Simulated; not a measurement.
Levels of theory for MoSe2 (bilayer, stacking AB')

All numbers come from an electronic-structure code. No magnetic order. The prototype was imposed, so other structures may be more stable.

The cell is a MoSe2 bilayer, stacking AB'; cell and atoms were relaxed with r2SCAN+rVV10. The sheet's in-plane cell has a = 3.303 Å, b = 3.303 Å (γ = 120.0°), and its outermost atoms lie 10.46 Å apart along the normal. Mo is surrounded by 6 Se at 2.53 Å; Se is surrounded by 3 Mo at 2.53 Å.

On this one geometry the levels give:

| level | k mesh | gap (eV) | kind | edges | least direct gap (eV) | rough cost |
| --- | --- | --- | --- | --- | --- | --- |
| LDA | 12×12×1 | 1.47 | indirect | Γ → K | 1.48 | 18 core-seconds |
| PBE | 12×12×1 | 1.48 | direct | K | 1.48 | 30 core-seconds |
| PBE+SOC | 12×12×1 | 1.37 | direct | K | 1.37 | 2.7 core-minutes |
| r2SCAN | 12×12×1 | 1.57 | indirect | Γ → K | 1.57 | 50 core-seconds |
| HSE06 | 6×6×1 | 1.93 | direct | K | 1.93 | 10 core-minutes |
| PBE0 | 6×6×1 | 2.59 | direct | K | 2.59 | 8 core-minutes |
| Hartree-Fock | 6×6×1 | 5.40 | direct | K | 5.40 | 11 core-minutes |

PBE: smearing of 0.02 eV; the others have fixed occupations.
Wave cutoffs: 420 eV, 500 eV (r2SCAN).
Costs come from shared machines and give only the order; PBE's includes the band path. The runs had 4 threads of Intel(R) Xeon(R) 6975P-C (Granite Rapids), with other jobs on the host.

The HSE06 gap is direct at K: 1.93 eV. Spin-orbit coupling changes the PBE gap by -0.108 eV, to 1.37 eV.

r2SCAN covers 19 % of the step from PBE to HSE06, while HSE06 needs about 12 times r2SCAN's rough cost (on a coarser mesh). Spin-orbit coupling moves the least or the direct gap by up to 0.11 eV, so it has to be included where a tenth of an eV counts. Direct and least gap lie within 0.04 eV at some levels, so the kind of gap isn't settled.

Only the levels marked +SOC include spin-orbit coupling.
